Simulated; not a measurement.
SrHfN2, ordered on the wurtzite lattice (P3m1) with 4 atoms a cell, relaxed with r2SCAN: the symmetry is P3m1 (No. 156, trigonal); a = 3.683 Å, c = 6.212 Å in the conventional setting, 18.24 Å³ an atom. Sr is surrounded by 4 N at 2.37–2.74 Å; Hf is surrounded by 4 N at 1.91–2.19 Å; N is surrounded by 3 Hf at 2.19 Å and 1 Sr at 2.74 Å; N is surrounded by 1 Hf at 1.91 Å and 3 Sr at 2.37 Å. The primitive cell holds 4 atoms in 72.96 Å³. No spin polarisation and no zero-point or thermal motion; the cell was built from a prototype and may be hypothetical.

Computed values: PBE gives a gap of 1.57 eV and PBE0 (25 % exact exchange) 3.15 eV; one over PBE's mean ε∞ is 0.174. HSE06 (6×6×4) gives a least gap of 2.46 eV and a least direct gap of 3.12 eV.

Q: What is the density?

A: The cell holds 1 Sr, 1 Hf, 2 N: M = 1×87.620 + 1×178.490 + 2×14.007 = 294.12 u in V = 72.96 Å³. ρ = 1.66054 × M/V = 1.66054 × 294.12/72.96 = 6.694 g/cm³, for the static r2SCAN lattice.

Q: Taking the gap as linear in the share of unscreened exchange, estimate the gap of the hybrid whose share is 1/ε∞.

A: The slope is (3.15 − 1.57)/0.25 = 6.32 eV per unit share, so E_g ≈ 1.57 + 6.32 × 0.174 = 2.67 eV. The run with that share gives 2.65 eV (6×6×4 mesh), -0.02 eV from the straight line.

Q: At what wavelength does absorption set in by HSE06, excitons left aside?

A: λ = 1239.84 eV nm/E: 504 nm for the least gap, where it needs phonons and is weak, and 397 nm for direct transitions.

The runs are scalar-relativistic, without spin-orbit coupling.

The meshes of the hybrids are coarse, so their gaps aren't converged to the digits shown.

Run times: 8 timed runs behind this (inputs of 4 atoms) needed 10 s to 3.6 min of wall time each (median 1.8 min), on 2 threads of Arm Neoverse V1. For example: PBE band structure, 16 s; PBE relaxation, 94 s; r2SCAN relaxation, 1.9 min; PBE0 single point, 2.3 min; HSE06 single point, 2.4 min. The times give a sense of scale, and aren't a controlled comparison. The hosts were shared, so the times are rough. The program was a development build.
